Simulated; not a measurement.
Level of theory: DFT PBE, scalar-relativistic, plane waves, PAW. Cutoff 420 eV, Γ-centred meshes of about 0.25 Å⁻¹ or finer for metals and 0.3 Å⁻¹ for insulators (2π included), Gaussian smearing. No spin polarisation.

These are static total energies at zero pressure.

Two forms of Ga2SiS were relaxed alike.

A.

```cif
data_structure
_symmetry_space_group_name_H-M 'P-4m2'
_symmetry_Int_Tables_number 115
_cell_length_a 4.0749
_cell_length_b 4.0749
_cell_length_c 5.3936
_cell_angle_alpha 90.000
_cell_angle_beta 90.000
_cell_angle_gamma 90.000
_cell_volume 89.56
loop_
_atom_site_label
_atom_site_type_symbol
_atom_site_symmetry_multiplicity
_atom_site_Wyckoff_symbol
_atom_site_fract_x
_atom_site_fract_y
_atom_site_fract_z
_atom_site_occupancy
Ga1 Ga 2 g 0.00000 0.50000 0.23048 1
Si1 Si 1 a 0.00000 0.00000 0.00000 1
S1 S 1 c 0.50000 0.50000 0.50000 1
```

B.

```cif
data_structure
_symmetry_space_group_name_H-M 'R3m:H'
_symmetry_Int_Tables_number 160
_cell_length_a 4.0379
_cell_length_b 4.0379
_cell_length_c 19.2339
_cell_angle_alpha 90.000
_cell_angle_beta 90.000
_cell_angle_gamma 120.000
_cell_volume 271.59
loop_
_atom_site_label
_atom_site_type_symbol
_atom_site_symmetry_multiplicity
_atom_site_Wyckoff_symbol
_atom_site_fract_x
_atom_site_fract_y
_atom_site_fract_z
_atom_site_occupancy
Ga1 Ga 3 a 0.00000 0.00000 0.05224 1
Ga2 Ga 3 a 0.33333 0.66667 0.23532 1
Si1 Si 3 a 0.66667 0.33333 0.26063 1
S1 S 3 a 0.33333 0.66667 0.10446 1
```

Task: Which arrangement of the elements on these sites is preferred, and by what margin?

Result: A is lower, by 53 meV/atom. The two share one framework of sites and differ in which element sits where. A has space group P-4m2 (No. 115), 22.4 Å³/atom and a gap of 0.35 eV on its mesh; B has space group R3m (No. 160), 22.6 Å³/atom and no gap. Counting S or Si atoms around Ga (for each partner element, those within 1.25 times its shortest distance or 1.15 times the sum of covalent radii, where it is the nearest in units of that sum or under 1.3), A and B both have Ga 4. In A, Ga has 2 Si at 2.39 Å and 2 S at 2.50 Å; Si has 4 Ga at 2.39 Å; around S lie 4 Ga at 2.50 Å. In B, Ga on its first site is surrounded by 1 Si at 2.40 Å and 3 S at 2.54 Å; around Si lie 4 Ga at 2.38–2.40 Å; around S lie 4 Ga at 2.52–2.54 Å; 1 more site not described. Both come from trial cells of a structure search.

Kohn–Sham gaps at this level usually fall short of measured ones. The zero gap of R3m may come from the functional, which often closes small gaps. Small gaps are read on the mesh alone, and bands can cross between its points. With atoms moved at random, A came back. B had no clear such test and can be a saddle point.

Wall times, where recorded: PBE cell relaxation (2 runs, 4 atoms), 93 s to 3.2 min each on one thread; PBE phonon run, 11 min on 3 threads. They ran on Arm Neoverse V2. Launch command of the longest: `dft run input.yaml --threads 3 --pin off --max-ram 7680MiB --backend cpu --events-out ev --progress --plain --runs-dir out`. Each time covers all that its run computed. The hosts were shared, so the times are rough. The program was a development build.
